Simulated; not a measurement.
The structure comes from a relaxation in the same program, started in the rocksalt type. Whether it is a known phase or the ground state wasn't checked. The listed cell was then made from it by scaling, straining or moving an atom.

EuN: DFT, PBE, all-electron PAW with datasets made for the crystal, scalar-relativistic. What sets it apart from a plain run of this crystal: z strained by +1 % at fixed volume.

```yaml
crystal:
  lattice:
    - [0.0, 2.5084017206, 2.5461216553]
    - [2.5084017206, 0.0, 2.5461216553]
    - [2.5084017206, 2.5084017206, 0.0]
  atoms:
    - { symbol: Eu, position: [0.0, 0.0, 0.0], spin: 7.0 }
    - { symbol: "N", position: [0.5, 0.5, 0.5] }
magnetization:
  spin_polarized: true
kpoints:
  mp_grid: { grid: [11, 11, 11] }
scf:
  occupations: { method: fermi_dirac, width: 0.05 }
hamiltonian:
  xc: pbe
  pseudopotentials: { kind: all_electron, datasets: crystal }
output:
  forces: true
  stress: true
  eigenvalues: true
  efg: { contact_densities: true }
```

Output:

```
hamiltonian.pseudopotentials.datasets: crystal makes datasets for this crystal and solves the spheres of its atoms anew in each pass: cutoff 300.0 eV, the density's 1200.0 eV; for an error of 0.50 meV an atom under PBE, 1.0 meV for the cell; an energy difference from a run of another recipe may be off by several times the error for the cell, under r2SCAN by more, where some 0.1 meV an atom stays at smaller errors; N in spheres of 1.132 Å, 5 of its electrons in bands; Eu in spheres of 1.376 Å, 17 of its electrons in bands
Eu: output.efg is read without spin–orbit coupling, which moves field gradients at and beside such atoms by some per cent and up to a factor of two; PAW files take it under magnetization.noncollinear and magnetization.spin_orbit
Engine: dft
Pseudopotentials: kind: all_electron
Pseudopotential: Eu, paw, valence charge 17, recommended cutoff 300 eV (normal), Koelling and Harmon's equation, gaussian nucleus
Pseudopotential: N, paw, valence charge 5, recommended cutoff 300 eV (normal), Koelling and Harmon's equation, gaussian nucleus
Functional definition: PBE
  parameter kappa = 0.804
  parameter beta = 0.06672455060314922
  exchange = pbe_x(kappa = kappa, mu = beta*pi^2/3)
  correlation = pbe_c(beta = beta)
a search for the magnetic state begins, with frozen cores and fixed partial waves. It gives no result and prints no iterations
the search for the magnetic state of this step took 13 SCF iterations with frozen cores. It stayed in its first state, in which the spheres begin
Crystal: 2 atoms, lattice volume = 32.041 Å³
Basis set: ecut = 300 eV, 347 PW (Γ), exchange–correlation on 48×48×48 points (8 copies of the dense FFT grid, shifted against one another)
Bands: 19, of which v1, the nominal top of the filled ones, is band 11 counted from 1 (10 counted from 0)
Symmetry: 16 space group operations
Space group: I4/mmm (ITA 139), of the structure as read, at distance tolerance 3.2e-5 Å
Magnetic group: BNS 139.531 (UNI 1191), of the structure as read, at distance tolerance 3.2e-5 Å
k-points: 126 of 1331
Non-local potential: Eu, projectors of the file, l = 0: 2, l = 1: 2, l = 2: 1, l = 3: 2
Non-local potential: N, projectors of the file, l = 0: 1, l = 1: 2
PAW form: soft (Blöchl's): semilocal exchange-correlation on the pseudo side does not see the compensation charge
PAW one-centre angular grid: Eu, 590 points (default); XC on its mesh's 1841 points in the sphere
PAW one-centre angular grid: N, 110 points (default); XC on its mesh's 1997 points in the sphere
Initial density: read from a saved state, or passed on in memory by an earlier SCF of this step, an earlier step, the calling program or the single point that the run made first
Starting moments: Σ|m| = 7 μB on 1 of 2 sites; this step starts from the density that it was given
Initial wavefunctions: pseudopotential atomic-orbital guess
Functional: x = pbe(κ = 0.804, μ = 0.2195149727645171), c = pbe(β = 0.06672455060314922)
iter 1 solved again at ethr=1.92e-4 eV; its pass at ethr=1.00e-1 eV (dr2=4.22e-2 eV) is discarded
SCF iter   1: F=—  HF=-296563.379561 eV  |F-HF|=—  |Δ(HF+E_count)|=         —  Δρ=1.22e-2 (↑1.22e-2 ↓5.37e-3)  dr2=3.61e-2  dr2_m=1.75e-2  M=6.000 μB ∫|m|=6.858 μB  β_m=0.30  ethr=1.92e-4  ⟨swp⟩=3.8  Hψ=28180  notcnv=0
preconditioner: auto → Kerker (q_TF=auto, 2.563 Å⁻¹)  [metal: Δε(μ)=0.001 eV  Ē_g=12.145 eV  σ=0.050 eV  W_gap=0.01  n_scr=14 (ndim 8)  ℏωp=29.3 eV  f_vac=0.000  D(μ)=2.75/eV (n_scr^D=26)]
spin=Collinear: Kerker preconditioning applied to the charge; magnetization (m = ρ↑ − ρ↓) channel mixes plain (no charge-response kernel on spin).
iter 2 solved again at ethr=1.40e-5 eV; its pass at ethr=1.64e-4 eV (dr2=3.09e-3 eV) is discarded
SCF iter   2: F=—  HF=-296563.366596 eV  |F-HF|=—  |Δ(HF+E_count)|=   1.30e-2  Δρ=4.21e-3 (↑3.10e-3 ↓4.21e-3)  dr2=3.07e-3  dr2_m=2.31e-3  M=6.000 μB ∫|m|=6.802 μB  β_m=0.40  ethr=1.40e-5  ⟨swp⟩=2.0  Hψ=16888  notcnv=0
SCF iter   3: F=—  HF=-296563.360730 eV  |F-HF|=—  |Δ(HF+E_count)|=   5.87e-3  Δρ=5.02e-3 (↑5.02e-3 ↓2.26e-3)  dr2=7.01e-3  dr2_m=2.88e-3  M=6.000 μB ∫|m|=6.833 μB  β_m=0.52  ethr=1.40e-5  ⟨swp⟩=3.0  Hψ=10531  notcnv=0
SCF iter   4: F=—  HF=-296563.361606 eV  |F-HF|=—  |Δ(HF+E_count)|=   8.76e-4  Δρ=1.80e-3 (↑1.80e-3 ↓5.05e-4)  dr2=1.28e-3  dr2_m=1.93e-4  M=6.000 μB ∫|m|=6.800 μB  β_m=0.76  ethr=1.40e-5  ⟨swp⟩=3.0  Hψ=9913  notcnv=0
SCF iter   5: F=—  HF=-296563.363727 eV  |F-HF|=—  |Δ(HF+E_count)|=   2.12e-3  Δρ=5.25e-4 (↑5.25e-4 ↓4.48e-4)  dr2=1.63e-4  dr2_m=2.89e-5  M=6.000 μB ∫|m|=6.805 μB  β_m=0.76  ethr=5.80e-6  ⟨swp⟩=2.5  Hψ=10987  notcnv=0
SCF iter   6: F=—  HF=-296563.363716 eV  |F-HF|=—  |Δ(HF+E_count)|=   1.17e-5  Δρ=3.53e-4 (↑3.53e-4 ↓2.35e-4)  dr2=9.70e-5  dr2_m=5.13e-6  M=6.000 μB ∫|m|=6.805 μB  β_m=0.67  ethr=7.41e-7  ⟨swp⟩=3.7  Hψ=9091  notcnv=0
SCF iter   7: F=—  HF=-296563.363702 eV  |F-HF|=—  |Δ(HF+E_count)|=   1.34e-5  Δρ=9.37e-5 (↑9.37e-5 ↓5.86e-5)  dr2=4.08e-6  dr2_m=8.43e-7  M=6.000 μB ∫|m|=6.805 μB  β_m=0.70  ethr=4.41e-7  ⟨swp⟩=3.0  Hψ=10706  notcnv=0
SCF iter   8: F=—  HF=-296563.363703 eV  |F-HF|=—  |Δ(HF+E_count)|=   1.04e-6  Δρ=4.35e-5 (↑4.35e-5 ↓1.85e-5)  dr2=5.29e-7  dr2_m=1.85e-7  M=6.000 μB ∫|m|=6.805 μB  β_m=0.67  ethr=1.85e-8  ⟨swp⟩=3.3  Hψ=8558  notcnv=0
SCF iter   9: F=-296563.363704 eV  HF=-296563.363704 eV  |F-HF|=5.00e-8  |Δ(HF+E_count)|=   1.55e-7  Δρ=7.03e-6 (↑7.03e-6 ↓5.64e-6)  dr2=5.29e-8  dr2_m=1.14e-9  M=6.000 μB ∫|m|=6.804 μB  ethr=2.41e-9  ⟨swp⟩=3.0  Hψ=8081  notcnv=0
SCF 1 converged in 9 iterations: F = -296563.363703 eV  dr2 = 5.29e-8
  Residual-converged pass: ⟨swp⟩=4.2  Hψ=11464  notcnv=0  max |occ|·‖R‖ = 5.3e-6 eV (tolerance 5.3e-6 eV)  dr2=4.87e-8  dr2_m=1.11e-9  dr2_onsite=4.51e-8  max |Δocc| = 5.2e-10
  greatest PAW one-centre occupation: 1.008 electrons in one spin orbital (limit 2), on the Eu atom at site 0 (counted from 0), in its partial waves of l = 1
SCF converged after 9 iterations
Magnetization: 6.0000 μB (14.0000 up, 8.0000 down)
Absolute magnetization: 6.8044 μB (∫|ρ↑−ρ↓|)
Spin contamination: 0.2333 ħ² per cell (⟨S²⟩ above its minimum at these occupations)
Per-site moments (μB) at R_I (Å): [(6.165383206057423, 1.0347157097475002), (-0.395411258248375, 1.0347157097475002)]
Free energy (F): -296563.363703 eV
Harris-Foulkes:  -296563.363703 eV  (|F-HF|=5.00e-8)
Internal energy: -296563.338412 eV  (E = F + TS)
E sigma→0 (E₀):  -296563.351057 eV
Entropy (-TS):   -0.025291 eV (-12.645 meV/atom)
Past the cutoff: the bands carry plane waves up to 1.75 times it, of which those up to 1.5 times it add -0.000592 eV an atom, each by itself; the spheres take 0.000257 eV an atom off the energy for waves past 1.75 times it
By the cutoff:   a pressure is off by up to 0.007 GPa (1.2 times the spheres' own share and the shells' term, over an atom's volume, and 0.004 GPa: a bound that held against runs at twice the plane waves)
Past the cutoffs: a stress includes 0.0024 GPa for waves and charges beyond them, in addition to the slope of what the spheres take
In the spheres:  the bands' charges fall short by 5.7e-7 e at most (sound up to 1e-3)
Fermi energy:    15.627499 eV
--- Per-component energies (eV) ---
  The terms above E_closure are by the made datasets' own strengths, without shells solved beside the bands.
--- Forces (eV/Å), atoms counted from 1 ---
  atom   1  Eu    -0.00000000     0.00000000    -0.00000000
  atom   2  N      0.00000000     0.00000000    -0.00000000
  max |Σ_I F_I| component: 4.73e-30 eV/Å
--- Stress (GPa, compression-positive) ---
        0.958177       0.000000       0.000000
        0.000000       0.958177      -0.000000
        0.000000      -0.000000      -1.190128
  P = ⅓ Tr σ = 0.2421 GPa (2.421 kbar)
--- PAW observables at the nuclei: V_zz in 10²¹ V/m², potentials from the cell's mean, atoms counted from 1 ---
  atom   1  Eu V_zz =    +2.659074   η = 0.0000   by run symmetry: allowed
            electrostatic potential = -11498.749413 V   contact ρ = 3676799.820408 e/Å³   contact ρ_s (e/Å³): all electrons +5.113272, valence +41.205927
  atom   2  N  V_zz =    +0.311042   η = 0.0000   by run symmetry: allowed
            electrostatic potential = -522.629413 V   contact ρ = 1417.086472 e/Å³   contact ρ_s (e/Å³): all electrons -0.599756, valence -1.041221
--- Band table (eV; the first three rows and the last of 252) ---
  k-point 0 ↑: bands = ["-24.8953", "-3.0327", "-3.0327", "-3.0313", "3.2970", "14.3590", "14.3722", "14.3722", "15.0513", "15.3273", "15.3338", "15.3338", "16.9844", "17.0556", "17.0556", "18.8234", "18.9613"]
  k-point 1 ↑: bands = ["-24.8868", "-3.1591", "-3.0408", "-3.0396", "3.4519", "14.2234", "14.3327", "14.3416", "15.0559", "15.3080", "15.3116", "15.3326", "16.5687", "16.7157", "16.7550", "19.0193", "19.1390"]
  k-point 2 ↑: bands = ["-24.8641", "-3.4749", "-3.0649", "-3.0582", "3.8457", "13.7708", "14.2323", "14.2429", "15.0722", "15.2588", "15.2600", "15.3339", "15.9351", "16.1562", "16.1889", "19.3183", "19.7327"]
  k-point 125 ↓: bands = ["-21.9486", "-2.0851", "-1.4702", "-1.3537", "3.1841", "14.8521", "14.9168", "15.0564", "16.9815", "19.6320", "19.6869", "19.7580", "19.7638", "19.9244", "20.1636", "20.2249", "23.6742"]
```

Where the f shell is localised, expect the real compound to differ from this run without U.

The magnetic state is the one reached from the start moments; no search over orders was made, so it needn't be the ground state.

Run time: the run behind this (2 atoms in its input) needed 50 s (wall time) on one thread (processor not recorded). The program was a development build.
